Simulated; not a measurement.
## Two states of CoO

```
Co O
1.0
     4.28209    2.14104    2.14104
     2.14104    4.28209    2.14104
     2.14104    2.14104    4.28209
Co O
2 2
Cartesian
  0.0000 0.0000 0.0000
  4.2821 4.2821 4.2821
  2.1410 2.1410 2.1410
  6.4231 6.4231 6.4231
```

Level: PBE, with U_eff = 4.69 eV on Co d (all-electron-ortho-atomic projectors); 420 eV; 7×7×7 Γ-centred mesh; fermi-dirac occupations (width 0.1 eV); the program, fixed geometry.

State A: Co1 up, Co2 down (collinear spin). State B: Co1 up, Co2 up (collinear spin).

Q: Which state is lower, and how do they differ?

A: State A is lower by 36.5 meV an atom at zero smearing.

```csv
state,free energy (meV/atom),largest moment in a small sphere (μB),net moment (μB/cell),gap on mesh (eV),pressure (GPa),largest force (eV/Å)
A,0.0,2.58,0.00,2.52,5.2,0.00
B,36.5,2.63,6.00,1.49,7.3,0.00
```

Origin: a known structure type with other elements, at an estimated volume, so it need not be a known compound. Caveats: gaps of Fe, Co and Ni magnets come out low on these datasets; an odd or shifted mesh can miss the band edges, so this level's true gap may be smaller.

Run times: of two timed runs behind this (inputs of 4 atoms), the shorter needed 24 s of wall time and the longer 54 s, on one thread (processor not recorded). The program was a development build.
